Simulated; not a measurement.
Ir, diamond: geometry optimisation

Theory: DFT, RPBE, plane waves (420 eV) with PAW, scalar-relativistic. (PAW data from PBE, frozen cores regenerated.)

k-point mesh 10×10×10, Fermi-Dirac smearing 0.1 eV, no spin polarisation. Cell and atoms relax.

Starting structure:

```xyz
2
Lattice="0.0000 2.6731 2.6731 2.6731 0.0000 2.6731 2.6731 2.6731 0.0000" Properties=species:S:1:pos:R:3 pbc="T T T"
Ir    0.6683    0.6683    0.6683
Ir    4.6780    4.6780    4.6780
```

Q: What cell does the relaxation end in?

A: Fd-3m with a = 5.600 Å; 21.95 Å³ per atom against 19.10 at the start (14.9 %).

Q: How much energy does the relaxation gain?

A: 261.5 meV per atom.

Time and hardware: the RPBE relaxation behind this (2 atoms in its input) took 6.1 s on 2 threads (processor not recorded). The program was a development build.
